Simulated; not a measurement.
Computed with an electronic-structure code, DFT PBE, scalar-relativistic, plane waves, PAW. Cutoff 420 eV, Γ-centred meshes of about 0.25 Å⁻¹ or finer for metals and 0.3 Å⁻¹ for insulators (2π included), Gaussian smearing. No spin polarisation.

All energies are static (0 K, no zero-point motion).

Two forms of InTe4 were relaxed alike.

A.

Space group Fmmm (No. 69). a = 6.231 Å, b = 10.624 Å, c = 11.587 Å, α = 90.00°, β = 90.00°, γ = 90.00°
| atom | site | symmetry | x | y | z |
| --- | --- | --- | --- | --- | --- |
| In | 4a | mmm | 0.0000 | 0.0000 | 0.0000 |
| Te | 8c | 2/m.. | 0.0000 | 0.7500 | 0.2500 |
| Te | 8i | mm2 | 0.5000 | 0.0000 | 0.1310 |

B.

Space group I4/mmm (No. 139). a = 6.147 Å, b = 6.147 Å, c = 11.334 Å, α = 90.00°, β = 90.00°, γ = 90.00°
```csv
atom,site,symmetry,x,y,z
In,2a,4/mmm,0.0000,0.0000,0.0000
Te,8f,..2/m,0.2500,0.2500,0.2500
```

Question: Which form is favoured at zero pressure, and by what margin per atom?

Answer: B is lower, by 16 meV/atom. A has space group Fmmm (No. 69), 38.4 Å³/atom and no gap on its mesh; B has space group I4/mmm (No. 139), 42.8 Å³/atom and no gap. Counting Te atoms around In (those within 1.25 times the shortest such distance or 1.15 times the sum of covalent radii; a plus sign parts nearer from farther groups; the shortest distance is added where it is long for a bond), A has In 4+6 from 3.5 Å and B has In 8 from 3.6 Å. A holds Te–Te bonds in all directions (shortest 2.99 Å); in B the shortest Te–Te distance is 3.07 Å, near bonding range too. The lower one is the more open, so pressure narrows the difference. In A, In has 4 Te at 3.47 Å, 4 Te at 3.93 Å and 2 Te at 4.27 Å; around Te on a site of symmetry 2/m lie 4 Te at 2.99–3.12 Å and 2 In at 3.93 Å; Te on a site of symmetry mm2 has 3 Te at 2.99–3.04 Å, 2 In at 3.47 Å, 6 Te at 4.16–4.32 Å and 1 In at 4.27 Å. In B, In is surrounded by 8 Te at 3.57 Å; Te has 4 Te at 3.07 Å and 2 In at 3.57 Å. Both come from trial cells of a structure search, whose lowest cell (R-3m, 32.0 Å³/atom) lies 108 meV/atom below the lower of the two.

For metals, differences of a few meV/atom aren't resolved. Spin–orbit coupling, which can matter for Te, is left out. In Fmmm, I4/mmm an odd number of electrons in the primitive cell allows no gap without spin; a larger cell or a magnetic state could open one. Cells relaxed within their symmetry can be saddle points. Some structure types and database cells were kept out of the candidates from the start, so a known form may be missing.

Time and hardware: 3 of the runs behind this (PBE cell relaxation; inputs of 5 atoms) took 3.4 to 7.9 min of wall time each, on one thread of Intel Xeon at 2.7 GHz. Launch command: `dft run input.yaml --threads 1 --pin off --max-ram 2560MiB --backend cpu --events-out ev --progress --plain --runs-dir out`. The hosts were shared, and the program was a development build.
